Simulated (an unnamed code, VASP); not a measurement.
## HCl: VASP beside the unnamed code

```
H Cl
1.0
     0.00000    2.77315    2.77315
     2.77315    0.00000    2.77315
     2.77315    2.77315    0.00000
H Cl
1 1
Direct
  0.00000 0.00000 0.00000
  0.50000 0.50000 0.50000
```

The cell was built by a generator and needn't be a form met in nature.

Alike in both runs: task single point; functional r2SCAN; k mesh 6 × 6 × 6; occupations gaussian, width 0.1578 eV; no spin polarisation.

|  | VASP | unnamed code |
| --- | --- | --- |
| version | VASP 6.6.1 | unnamed code |
| potentials or method | VASP PAW PBE potentials, release 64 (H, Cl) | PAW plane waves |
| plane-wave cutoff (eV) | 520 | 500 |
| valence electrons in the cell | 8 | 8 |

|  | VASP | unnamed code | unnamed code less VASP |
| --- | --- | --- | --- |
| gap on the k mesh at the Fermi level (eV) | none | none | - |
| pressure (GPa) | -9.8 | -9.8 | +0.07 |

A gap of «none» marks a metal or a gap that the smearing closes.

Caveats: the PAW data sets were made with another functional, which shifts forces and pressure a little (VASP).

Time and hardware:

- unnamed code: 2.3 s of wall time on 1 thread of an Intel Xeon Platinum 8259CL (Skylake/Cascade Lake), started by `dft run input.yaml --threads 1 --pin off --max-ram 2560MiB --backend cpu --events-out ev --progress --plain --runs-dir out`.

Each time is that of a single run on a shared host, so it is rough. A run may also have computed things that aren't shown. The unnamed code was a development build. These times show the scale of the cost.
